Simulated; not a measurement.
Elements on the sites of an ideal fluorite lattice, at a guessed lattice constant:

```
O Si Sn
1.0
    -4.00612    0.00000    0.00000
    -2.00306    4.00612    2.00306
    -2.00306    2.00306   -4.00612
O Si Sn
10 4 1
Direct
  0.65000 0.30000 0.90000
  0.25000 0.50000 0.50000
  0.85000 0.70000 0.10000
  0.45000 0.90000 0.70000
  0.05000 0.10000 0.30000
  0.95000 0.90000 0.70000
  0.55000 0.10000 0.30000
  0.15000 0.30000 0.90000
  0.75000 0.50000 0.50000
  0.35000 0.70000 0.10000
  0.00000 0.00000 0.00000
  0.60000 0.20000 0.60000
  0.20000 0.40000 0.20000
  0.80000 0.60000 0.80000
  0.40000 0.80000 0.40000
```

Cell and atoms were relaxed without symmetry on coarser meshes and computed once more. Method: DFT PBE, scalar-relativistic, plane waves, PAW.

Settings: cutoff 420 eV, Γ-centred mesh 7×5×4 on the computed 15-atom cell, Gaussian smearing of 0.02 eV; no spin polarisation.

The relaxation ran on 2×2×2 (shifted) and then 5×4×3 k points with a smearing of 0.1 eV, from sites shaken by 0.02 Å.

Question: What does the relaxation give?

Answer: A volume of 10.66 Å³/atom and a gap on the mesh of 2.43 eV. It lies 2.21 eV/atom below the elements' standard states (static lattices, no corrections for gases). The atoms leave their sites by 1.21 Å (root mean square) and 1.73 Å at most, and the cell stretches by up to 26.7 % at fixed volume, so the lattice hasn't survived.

```
O Si Sn
1.0
    -4.53712    0.54423   -0.26795
    -2.67881    4.71625    2.69633
    -2.80863    2.86809   -6.54241
O Si Sn
10 4 1
Direct
  0.54306 0.43068 0.81276
  0.31650 0.25424 0.63101
  0.82526 0.61276 0.96919
  0.75271 0.77473 0.65526
  0.00446 0.06220 0.48500
  0.99374 0.96506 0.81295
  0.47174 0.32714 0.15021
  0.24812 0.15666 0.97540
  0.75342 0.53326 0.32001
  0.96782 0.84321 0.16150
  0.90921 0.07857 0.02993
  0.67060 0.10751 0.72247
  0.10151 0.48442 0.08964
  0.86386 0.51790 0.76617
  0.52525 0.88781 0.45381
```

The gap is read on a mesh, which can miss the band edges, so it can be too wide.

Cost: 2 runs of about 6.7 core-minutes in all (earlier runs that led there not counted), on Arm Neoverse V1 (shared hosts).